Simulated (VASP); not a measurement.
# NaCl in VASP: work function with PBE+D3(BJ)

Aim: the work function of NaCl with PBE+D3(BJ).

Everything below comes from runs of VASP 6.6.1. Logs are shortened: lines on timing, memory, paths and dates and some standing lists are left out, and cuts for length are marked.

**1. Starting point**

The cell holds a slab with vacuum, 12 atoms: a = 3.946 Å, b = 3.946 Å, c = 27.950 Å, α = 90.00°, β = 90.00°, γ = 90.00°.

The cell was built by a generator and needn't be a form met in nature.

**2. Work function, PBE+D3(BJ)**

File INCAR:

```
SYSTEM = NaCl
PREC     = Accurate       ! precision mode
ENCUT    = 520            ! plane-wave cutoff, eV
EDIFF    = 1E-7           ! SCF threshold, eV
ISMEAR   = 0              ! smearing method
SIGMA    = 0.03           ! smearing width, eV
LREAL    = .False.        ! projectors in reciprocal space
LASPH    = .True.         ! aspherical terms in the spheres
NELM     = 100            ! most SCF steps
ALGO     = Normal         ! electronic algorithm
ISIF     = 2              ! what is computed and relaxed
LWAVE    = .False.        ! write WAVECAR
LCHARG   = .True.         ! write CHGCAR
LDIPOL   = .True.       
IDIPOL   = 3            
DIPOL    = 0.5 0.5 0.500
GGA      = PE             ! functional
IVDW     = 12             ! dispersion correction
LVHAR    = .True.       
LVACPOTAV= .True.       
KPAR     = 4
```

File KPOINTS:

```
Automatic mesh
0
Gamma
  7 7 1
  0 0 0
```

File POSCAR:

```
NaCl                                    
1.0
    3.9456134400      0.0000000000      0.0000000000
    0.0000000000      3.9456134400      0.0000000000
    0.0000000000      0.0000000000     27.9498500000
  Na              Cl            
     6     6
Direct
     0.0000000000000000    0.0000000000000000    0.2523084103540256
     0.5000000000000000    0.5000000000000000    0.3495553528325700
     0.0000000000000000    0.0000000000000000    0.4504428146454346
     0.5000000000000000    0.5000000000000000    0.5495571853545653
     0.0000000000000000    0.0000000000000000    0.6504446471674299
     0.5000000000000000    0.5000000000000000    0.7476915896459744
     0.5000000000000000    0.5000000000000000    0.2483111186889981
     0.0000000000000000    0.0000000000000000    0.3507821881102861
     0.5000000000000000    0.5000000000000000    0.4499219927692872
     0.0000000000000000    0.0000000000000000    0.5500780072307127
     0.5000000000000000    0.5000000000000000    0.6492178118897141
     0.0000000000000000    0.0000000000000000    0.7516888813110020
```

Potentials or basis: VASP PAW PBE potentials, release 64 (Na_pv, Cl).

On the command line:

```sh
cat potpaw_PBE.64/Na_pv/POTCAR potpaw_PBE.64/Cl/POTCAR > POTCAR
mpirun -np 4 vasp_std > vasp.out
```

OUTCAR:

```text
SYSTEM = NaCl
   PREC = Accurate
   ENCUT = 520
   EDIFF = 1E-7
   ISMEAR = 0
   LREAL = .False.
   LASPH = .True.
   NELM = 100
   ISIF = 2
   GGA = PE
   IVDW = 12
 IVDW          = 12

 ion  position               nearest neighbor table
   1  0.000  0.000  0.252-
   2  0.500  0.500  0.350-
   3  0.000  0.000  0.450-
   4  0.500  0.500  0.550-
   5  0.000  0.000  0.650-
   6  0.500  0.500  0.748-
   7  0.500  0.500  0.248-
   8  0.000  0.000  0.351-
   9  0.500  0.500  0.450-
  10  0.000  0.000  0.550-
  11  0.500  0.500  0.649-
  12  0.000  0.000  0.752-

  LATTYP: Found a simple tetragonal cell.
 ALAT       =     3.9456134400
 C/A-ratio  =     7.0837780804

  Lattice vectors:

 A1 = (   3.9456134400,   0.0000000000,   0.0000000000)
 A2 = (   0.0000000000,   3.9456134400,   0.0000000000)
 A3 = (   0.0000000000,   0.0000000000,  27.9498500000)

Analysis of symmetry for initial positions (statically):
=====================================================================
 Subroutine PRICEL returns:
 Original cell was already a primitive cell.

 Routine SETGRP: Setting up the symmetry group for a
 simple tetragonal supercell.

 Subroutine GETGRP returns: Found 16 space group operations
 (whereof  8 operations were pure point group operations)
 out of a pool of 16 trial point group operations.

The static configuration has the point symmetry C_4v.
 The point group associated with its full space group is D_4h.

Analysis of symmetry for dynamics (positions and initial velocities):
=====================================================================
 Subroutine PRICEL returns:
 Original cell was already a primitive cell.

 Routine SETGRP: Setting up the symmetry group for a
 simple tetragonal supercell.

 Subroutine GETGRP returns: Found 16 space group operations
 (whereof  8 operations were pure point group operations)
 out of a pool of 16 trial point group operations.

The dynamic configuration has the point symmetry C_4v.
 The point group associated with its full space group is D_4h.

 Subroutine INISYM returns: Found 16 space group operations
 (whereof  8 operations are pure point group operations),
 and found     1 'primitive' translations

----------------------------------------------------------------------------------------

                                     Primitive cell

  volume of cell :     435.1195

  direct lattice vectors                    reciprocal lattice vectors
     3.945613440  0.000000000  0.000000000     0.253446014  0.000000000  0.000000000
     0.000000000  3.945613440  0.000000000     0.000000000  0.253446014  0.000000000
     0.000000000  0.000000000 27.949850000     0.000000000  0.000000000  0.035778367

  length of vectors
     3.945613440  3.945613440 27.949850000     0.253446014  0.253446014  0.035778367

  position of ions in fractional coordinates (direct lattice)
     0.000000000  0.000000000  0.252308410
     0.500000000  0.500000000  0.349555353
     0.000000000  0.000000000  0.450442815
     0.500000000  0.500000000  0.549557185
     0.000000000  0.000000000  0.650444647
     0.500000000  0.500000000  0.747691590
     0.500000000  0.500000000  0.248311119
     0.000000000  0.000000000  0.350782188
     0.500000000  0.500000000  0.449921993
     0.000000000  0.000000000  0.550078007
     0.500000000  0.500000000  0.649217812
     0.000000000  0.000000000  0.751688881

  ion indices of the primitive-cell ions
   primitive index   ion index
                 1           1
                 2           2
                 3           3
                 4           4
                 5           5
                 6           6
                 7           7
                 8           8
                 9           9
                10          10
                11          11
                12          12

----------------------------------------------------------------------------------------

 KPOINTS: Automatic mesh

Automatic generation of k-mesh.
 Grid dimensions read from file:
 generate k-points for:    7    7    1

 Generating k-lattice:

  Cartesian coordinates                     Fractional coordinates (reciprocal lattice)
     0.036206573  0.000000000  0.000000000     0.142857143  0.000000000  0.000000000
     0.000000000  0.036206573  0.000000000     0.000000000  0.142857143  0.000000000
     0.000000000  0.000000000  0.035778367     0.000000000  0.000000000  1.000000000

  Length of vectors
     0.036206573  0.036206573  0.035778367

  Shift w.r.t. Gamma in fractional coordinates (k-lattice)
     0.000000000  0.000000000  0.000000000

 Subroutine IBZKPT returns following result:
 ===========================================

 Found     10 irreducible k-points:

 Following reciprocal coordinates:
            Coordinates               Weight
  0.000000  0.000000  0.000000      1.000000
  0.142857  0.000000  0.000000      4.000000
  0.285714  0.000000  0.000000      4.000000
  0.428571  0.000000  0.000000      4.000000
  0.142857  0.142857  0.000000      4.000000
  0.285714  0.142857  0.000000      8.000000
  0.428571  0.142857  0.000000      8.000000
  0.285714  0.285714  0.000000      4.000000
  0.428571  0.285714  0.000000      8.000000
  0.428571  0.428571  0.000000      4.000000
   k-points           NKPTS =     10   k-points in BZ     NKDIM =     10   number of bands    NBANDS=     50
   number of dos      NEDOS =    301   number of ions     NIONS =     12
   total plane-waves  NPLWV = 189000
   dimension x,y,z NGX =    30 NGY =   30 NGZ =  210
   dimension x,y,z NGXF=    60 NGYF=   60 NGZF=  420
   ions per type =               6   6
   NGX,Y,Z   is equivalent  to a cutoff of  12.64, 12.64, 12.49 a.u.
   NGXF,Y,Z  is equivalent  to a cutoff of  25.28, 25.28, 24.98 a.u.
 SYSTEM =  NaCl
   PREC   = accura    normal or accurate (medium, high low for compatibility)
   ISTART =      0    job   : 0-new  1-cont  2-samecut
   ICHARG =      2    charge: 1-file 2-atom 10-const
   ISPIN  =      1    spin polarized calculation?
   LNONCOLLINEAR =      F non collinear calculations
   LSORBIT =      F    spin-orbit coupling
   LASPH  =      T    aspherical Exc in radial PAW
   ENCUT  =  520.0 eV  38.22 Ry    6.18 a.u.   7.34  7.34 51.97*2*pi/ulx,y,z
   NELM   =    100;   NELMIN=  2; NELMDL= -5     # of ELM steps
   EDIFF  = 0.1E-06   stopping-criterion for ELM
   LREAL  =      F    real-space projection
   EDIFFG = 0.1E-05   stopping-criterion for IOM
   NSW    =      0    number of steps for IOM
   IBRION =     -1    ionic relax: 0-MD 1-quasi-New 2-CG
   NFREE  =      0    steps in history (QN), initial steepest desc. (CG)
   ISIF   =      2    stress and relaxation
   ISYM   =      2    0-nonsym 1-usesym 2-fastsym
   POTIM  = 0.5000    time-step for ionic-motion
   TEBEG  =    0.0;   TEEND  =   0.0 temperature during run
   PSTRESS=    0.0 pullay stress
   NELECT =      84.0000    total number of electrons
   NUPDOWN=      -1.0000    fix difference up-down
   EMIN   =  10.00;   EMAX   =-10.00  energy-range for DOS
   EFERMI =   0.00;   METHOD = LEGACY
   ISMEAR =     0;   SIGMA  =   0.03  broadening in eV -4-tet -1-fermi 0-gaus
   EFERMI_NEDOS =   21; number of points for ismear=-14 and -15
   IALGO  =     38    algorithm
   IMIX   =      4    mixing-type and parameters
     AMIX     =   0.40;   BMIX     =  1.00
     AMIX_MAG =   1.60;   BMIX_MAG =  1.00
  volume/ion in A,a.u.               =      36.26       244.69
  Fermi-wavevector in a.u.,A,eV,Ry     =   0.946161  1.787985 12.180218  0.895221
  Thomas-Fermi vector in A             =   2.074132
   LORBIT       =      0    0 simple, 1 ext, 2 COOP (PROOUT), +10 PAW based schemes
   GGA     = PE    functional components
   LHFCALC =     F    Hartree Fock is set to
   AEXX    =    0.0000 exact exchange contribution
   IVDW    =    12    specifies the selected vdW correction
   LEPSILON=     F    determine dielectric tensor
   LRPA    =     F    only Hartree local field effects (RPA)
 non-spin polarized calculation
 Gauss-broadening in eV      SIGMA  =   0.03
  energy-cutoff  :      520.00
  volume of cell :      435.12
 maximum number of plane-waves:     11823
 NGX is ok and might be reduce to    30
   NGX = 15   NGY = 15   NGZ =103

 number of electron      83.9999990 magnetization

 dipolmoment           0.000000      0.000000     -0.000000 electrons x Angstroem

 Free energy of the ion-electron system (eV)
  ---------------------------------------------------
  ext. energy  EPLUGINS =         0.00000000
  ---------------------------------------------------
  free energy    TOTEN  =       -40.33594501 eV

  energy without entropy =      -40.33594501  energy(sigma->0) =      -40.33594501

 E-fermi :  -2.8640     XC(G=0):  -5.3468

 val. band max:       -3.0269904582   @ k =   0.0000   0.0000   0.0000
 cond. band min:       2.1231019634   @ k =   0.0000   0.0000   0.0000
 fundamental gap:      5.1500924217
 Fermi energy:        -2.8640215646

 k-point     1 :       0.0000    0.0000    0.0000
  band No.  band energies     occupation
      1     -24.0257      2.00000
      2     -24.0257      2.00000
      3     -23.9790      2.00000
      4     -23.9790      2.00000
      5     -23.9790      2.00000
      6     -23.9790      2.00000
[... 42 lines left out ...]
     49       4.5121      0.00000
     50       4.6771      0.00000

 k-point     2 :       0.1429    0.0000    0.0000
  band No.  band energies     occupation
      1     -24.0255      2.00000
      2     -24.0255      2.00000
      3     -23.9824      2.00000
      4     -23.9824      2.00000
      5     -23.9786      2.00000
      6     -23.9786      2.00000
[... 42 lines left out ...]
     49       4.7575      0.00000
     50       4.9504      0.00000

 k-point     3 :       0.2857    0.0000    0.0000
  band No.  band energies     occupation
      1     -24.0251      2.00000
      2     -24.0251      2.00000
      3     -23.9901      2.00000
      4     -23.9901      2.00000
      5     -23.9777      2.00000
      6     -23.9777      2.00000
[... 42 lines left out ...]
     49       5.0865      0.00000
     50       5.4108      0.00000

 k-point     4 :       0.4286    0.0000    0.0000
  band No.  band energies     occupation
      1     -24.0248      2.00000
      2     -24.0248      2.00000
      3     -23.9962      2.00000
      4     -23.9962      2.00000
      5     -23.9770      2.00000
      6     -23.9770      2.00000
[... 257 lines left out ...]
 k-point     9 :       0.4286    0.2857    0.0000
  band No.  band energies     occupation
      1     -24.0240      2.00000
      2     -24.0240      2.00000
      3     -23.9922      2.00000
      4     -23.9922      2.00000
      5     -23.9853      2.00000
      6     -23.9853      2.00000
[... 42 lines left out ...]
     49       5.6090      0.00000
     50       5.6235      0.00000

 k-point    10 :       0.4286    0.4286    0.0000
  band No.  band energies     occupation
      1     -24.0235      2.00000
      2     -24.0235      2.00000
      3     -23.9901      2.00000
      4     -23.9901      2.00000
      5     -23.9897      2.00000
      6     -23.9897      2.00000
[... 42 lines left out ...]
     49       5.4851      0.00000
     50       5.5252      0.00000

------------------------ aborting loop because EDIFF is reached ----------------------------------------

 Edisp (eV)   -2.31113

 E8    (eV) :    -0.9836

  FORCE on cell =-STRESS in cart. coord.  units (eV):
  Direction    XX          YY          ZZ          XY          YZ          ZX
  --------------------------------------------------------------------------------------
  -------------------------------------------------------------------------------------
  Total      -0.77678    -0.77678    -0.02300     0.00000    -0.00000     0.00000
  in kB      -2.86023    -2.86023    -0.08469     0.00000    -0.00000     0.00000
  external pressure =       -1.94 kB  Pullay stress =        0.00 kB

 VOLUME and BASIS-vectors are now :
 -----------------------------------------------------------------------------
  energy-cutoff  :      520.00
  volume of cell :      435.12
      direct lattice vectors                 reciprocal lattice vectors
     3.945613440  0.000000000  0.000000000     0.253446014  0.000000000  0.000000000
     0.000000000  3.945613440  0.000000000     0.000000000  0.253446014  0.000000000
     0.000000000  0.000000000 27.949850000     0.000000000  0.000000000  0.035778367

 POSITION                                       TOTAL-FORCE (eV/Angst)
 -----------------------------------------------------------------------------------
      0.00000      0.00000      7.05198         0.000000      0.000000     -0.002028
      1.97281      1.97281      9.77002         0.000000     -0.000000     -0.002094
      0.00000      0.00000     12.58981         0.000000     -0.000000     -0.002291
      1.97281      1.97281     15.36004         0.000000      0.000000      0.002291
      0.00000      0.00000     18.17983         0.000000      0.000000      0.002094
      1.97281      1.97281     20.89787         0.000000     -0.000000      0.002028
      1.97281      1.97281      6.94026        -0.000000      0.000000     -0.001486
      0.00000      0.00000      9.80431         0.000000      0.000000     -0.001966
      1.97281      1.97281     12.57525        -0.000000      0.000000     -0.001315
      0.00000      0.00000     15.37460         0.000000     -0.000000      0.001315
      1.97281      1.97281     18.14554        -0.000000     -0.000000      0.001966
      0.00000      0.00000     21.00959         0.000000     -0.000000      0.001486
 -----------------------------------------------------------------------------------
    total drift:                                0.000000      0.000000     -0.000000

  FREE ENERGIE OF THE ION-ELECTRON SYSTEM (eV)
  ---------------------------------------------------
  free  energy   TOTEN  =       -42.6470747579 eV

  energy  without entropy=      -42.6470747579  energy(sigma->0) =      -42.64707476

 vacuum level on the upper side and lower side of the slab         3.713         3.713
```

Run time: 1.7 min. Hardware: 4 MPI ranks of Intel Xeon 6975P-C (Granite Rapids), shared host; peak memory 0.53 GiB.

What came out:

- Free energy: -42.6471 eV
- Band gap on the k mesh: 5.15 eV, direct
- Dispersion energy per atom: -0.193 eV
- Ionisation potential of the upper face: 6.74 eV

Forces on the atoms (eV/Å):
```
Na   0.000  0.000 -0.002
Na   0.000  0.000 -0.002
Na   0.000  0.000 -0.002
Na   0.000  0.000  0.002
Na   0.000  0.000  0.002
Na   0.000  0.000  0.002
Cl   0.000  0.000 -0.001
Cl   0.000  0.000 -0.002
Cl   0.000  0.000 -0.001
Cl   0.000  0.000  0.001
Cl   0.000  0.000  0.002
Cl   0.000  0.000  0.001
```
